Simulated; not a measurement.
The calculation used DFT PBE, scalar-relativistic, plane waves, PAW. Several structures of YLu₂O₄ from a search were relaxed, and the powder pattern of one of them was computed from 10° to 70° in 2θ (λ = 1.5406 Å).

Cu Kα1 powder pattern (kinematic, no thermal factors).
2θ (°) (relative intensity): 16.04 (100), 16.28 (13), 19.34 (8), 26.05 (3), 26.59 (3), 31.21 (4), 31.34 (36), 31.86 (2), 32.23 (18), 32.40 (37), 32.89 (35), 33.09 (68), 37.56 (88), 39.27 (39), 40.92 (8), 41.97 (16), 42.26 (2), 42.40 (2), 42.78 (2), 48.05 (1), 49.21 (14), 49.47 (2), 49.48 (4), 51.34 (6), 53.58 (15), 54.77 (15), 55.15 (28), 55.79 (27), 57.46 (8), 57.76 (8), 59.13 (7), 64.14 (12), 64.73 (12), 64.99 (5), 65.09 (11), 65.38 (11), 65.79 (2), 66.59 (5), 67.28 (10), 67.45 (5), 67.84 (7), 68.98 (7), 69.27 (3), 69.45 (14)

Task: Which structure gives it?
A.

Space group P4/mmm (No. 123). a = 3.941 Å, b = 3.941 Å, c = 8.481 Å, α = 90.00°, β = 90.00°, γ = 90.00°
```csv
atom,site,symmetry,x,y,z
Y,1b,4/mmm,0.0000,0.0000,0.5000
Lu,2h,4mm,0.5000,0.5000,0.7603
O,4i,2mm.,0.5000,0.0000,0.6632
```

B.

Space group R-3m:H (No. 166). a = 3.744 Å, b = 3.744 Å, c = 26.454 Å, α = 90.00°, β = 90.00°, γ = 120.00°
```tsv
atom	site	symmetry	x	y	z
Y	3a	-3m	0.0000	0.0000	0.0000
Lu	6c	3m	0.0000	0.0000	0.7846
O	6c	3m	0.3333	0.6667	0.7887
O	6c	3m	0.0000	0.0000	0.7033
```

C.

Space group P-3m1 (No. 164). a = 3.700 Å, b = 3.700 Å, c = 10.159 Å, α = 90.00°, β = 90.00°, γ = 120.00°
```tsv
atom	site	symmetry	x	y	z
Y	1a	-3m.	0.0000	0.0000	0.0000
Lu	2d	3m.	0.6667	0.3333	0.6980
O	2d	3m.	0.6667	0.3333	0.9064
O	2c	3m.	0.0000	0.0000	0.2875
```

D.

Space group P2/m (No. 10). a = 5.678 Å, b = 3.349 Å, c = 5.761 Å, α = 90.00°, β = 106.59°, γ = 90.00°
| atom | site | symmetry | x | y | z |
| --- | --- | --- | --- | --- | --- |
| Y | 1a | 2/m | 0.0000 | 0.0000 | 0.0000 |
| Lu | 1g | 2/m | 0.5000 | 0.0000 | 0.5000 |
| Lu | 1f | 2/m | 0.0000 | 0.5000 | 0.5000 |
| O | 2m | m | 0.2158 | 0.0000 | 0.7100 |
| O | 2n | m | 0.7446 | 0.5000 | 0.7298 |

Result: D. Its strongest line, at 2θ = 16.04°, has d = λ/(2 sin θ) = 5.521 Å and is the (0 0 1) reflection of the conventional P2/m cell with a = 5.678 Å, b = 3.349 Å, c = 5.761 Å, β = 106.6°. The others have their strongest lines at 29.2° (P-3m1); 31.0° (P4/mmm); 32.4° (R-3m). In energy it lies 100 meV/atom above the lowest of those shown.

These are computed cells and needn't be stable.

Run times: 4 of the runs behind this (PBE cell relaxation; inputs of 7 atoms) needed 1.7 to 5.6 min of wall time each, on 1 to 4 threads of Arm Neoverse V2. Launch command of the longest: `dft run input.yaml --threads 1 --pin off --max-ram 2560MiB --backend cpu --events-out ev --progress --plain --runs-dir out`. The hosts were shared with other jobs. The program was a development build.
